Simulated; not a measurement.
**What DFT gives for Sr2CdSb2**

```yaml
crystal:
  lattice:
    - [4.61734, 0.00000, 0.00000]
    - [2.30867, -8.77792, 0.00000]
    - [0.00000, 0.00000, -7.88112]
  atoms:
    - { symbol: Sr, position: [0.29708, 0.40584, 0.39476] }
    - { symbol: Sr, position: [0.70292, 0.59416, 0.89476] }
    - { symbol: Sr, position: [0.46603, 0.06794, 0.73448] }
    - { symbol: Sr, position: [0.53397, 0.93206, 0.23448] }
    - { symbol: Cd, position: [0.09575, 0.80850, 0.57788] }
    - { symbol: Cd, position: [0.90425, 0.19150, 0.07788] }
    - { symbol: Sb, position: [0.06294, 0.87412, 0.94128] }
    - { symbol: Sb, position: [0.93706, 0.12588, 0.44128] }
    - { symbol: Sb, position: [0.32509, 0.34982, 0.98596] }
    - { symbol: Sb, position: [0.67491, 0.65018, 0.48596] }
```

Method: r2SCAN, no spin polarisation; PAW, plane waves to 500 eV, 6×6×4 Γ-centred mesh, cold occupations (width 0.0179 eV), atoms fixed.

(1) What does the stress say?

(2) Where is the largest force?

(3) What is the formation energy?

(4) Metal or insulator? Give the gap.

(5) What do density and ELF say about some of the short contacts?

Origin: a known structure type with other elements, at an estimated volume, so it need not be a known compound. Caveats: no spin-orbit coupling, which can shift this gap by tenths of an eV.

Results:

(1) The pressure is 3.2 GPa (compression positive), so with the atoms held at these fractions the cell would first expand. The principal stresses 2.8, 3.0, 3.9 GPa differ, so its shape would change too.

(2) The largest is on Sb9 (and as large on other atoms): 0.30 eV/Å, components (0.00, -0.27, 0.14). It makes 124° with the line to a nearest neighbour, Cd6 at 2.79 Å.

(3) -1.01 eV an atom against the elements' usual phases (free molecules for gases, crystals otherwise, with no correction for O₂ or N₂), so it is bound against them; other compounds may still compete. Relaxing would lower it.

(4) The gap is 1.04 eV, indirect (the least direct gap found is 1.16 eV).

(5) Cd–Sb at 2.79 Å: least valence density 0.33 e/Å³ and ELF 0.36 there. Sr–Sb at 3.17 Å: least valence density 0.17 e/Å³ and ELF 0.15 there, a closed-shell (ionic or weak) contact. Sr–Cd at 3.47 Å: least valence density 0.07 e/Å³ and ELF 0.06 there. Both are smooth PAW fields, read partly inside the augmentation spheres.

Time and hardware: the run behind this (10 atoms in its input) took 4.9 min of wall time on one thread (processor not recorded). The program was a development build.
